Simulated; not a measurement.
These are results of an electronic-structure code, DFT PBE, scalar-relativistic, plane waves, PAW, and for the lanthanide a 4f-in-core norm-conserving potential, not measurements. Cutoff 690 eV, Γ-centred meshes of about 0.25 Å⁻¹ or finer for metals and 0.3 Å⁻¹ for insulators (2π included), Gaussian smearing. No spin polarisation.

Temperature and zero-point effects are left out.

Two forms of SmHf2H were relaxed alike.

1. Space group Immm (No. 71), orthorhombic, a = 3.386 Å, b = 4.295 Å, c = 11.076 Å. Around Sm lie 4 H at 2.73 Å, 2 Sm at 3.39 Å, 10 Hf at 3.40–3.47 Å and 2 Sm at 4.30 Å; around Hf lie 1 H at 2.14 Å, 4 Hf at 3.01 Å, 2 Hf at 3.39 Å and 5 Sm at 3.40–3.47 Å; around H lie 2 Hf at 2.14 Å and 4 Sm at 2.73 Å.

2. Space group C2/m (No. 12), monoclinic, a = 5.770 Å, b = 3.279 Å, c = 8.365 Å, β = 103.4°. Around Sm lie 6 Sm at 3.28–3.32 Å and 6 Hf at 3.36–3.40 Å; Hf is surrounded by 3 H at 2.26–2.36 Å, 9 Hf at 3.12–3.32 Å and 3 Sm at 3.36–3.40 Å; H has 6 Hf at 2.26–2.36 Å.

Question: Which form is favoured at zero pressure, and by what margin per atom?

Answer: Cell 1 is lower, by 6 meV/atom. Cell 1 has space group Immm (No. 71), 20.1 Å³/atom and no gap on its mesh; cell 2 has space group C2/m (No. 12), 19.2 Å³/atom and no gap. Counting Hf or Sm atoms around H (for each partner element, those within 1.25 times its shortest distance or 1.15 times the sum of covalent radii, where it is the nearest in units of that sum or under 1.3; a plus sign parts groups by distance over the sum of covalent radii), cell 1 has H 2+4 and cell 2 has H 6. The lower one is the more open, so pressure narrows the difference. Both come from trial cells of a structure search.

For metals, differences of a few meV/atom aren't resolved. Spin–orbit coupling, which can matter for Hf, is left out. With hydrogen, zero-point motion can shift such differences by 10 meV/atom or more. Cells relaxed within their symmetry can be saddle points.

The lanthanide is trivalent by construction, without f bands, f moments or other valences.

Run times: of two of the runs behind this (PBE cell relaxation; inputs of 4 atoms), the shorter took 7.3 min of wall time and the longer 14 min, on one thread of Arm Neoverse V2. Launch command: `dft run input.yaml --threads 1 --pin off --max-ram 2816MiB --backend cpu --events-out ev --progress --plain --runs-dir out`. The hosts were shared, and the program was a development build.
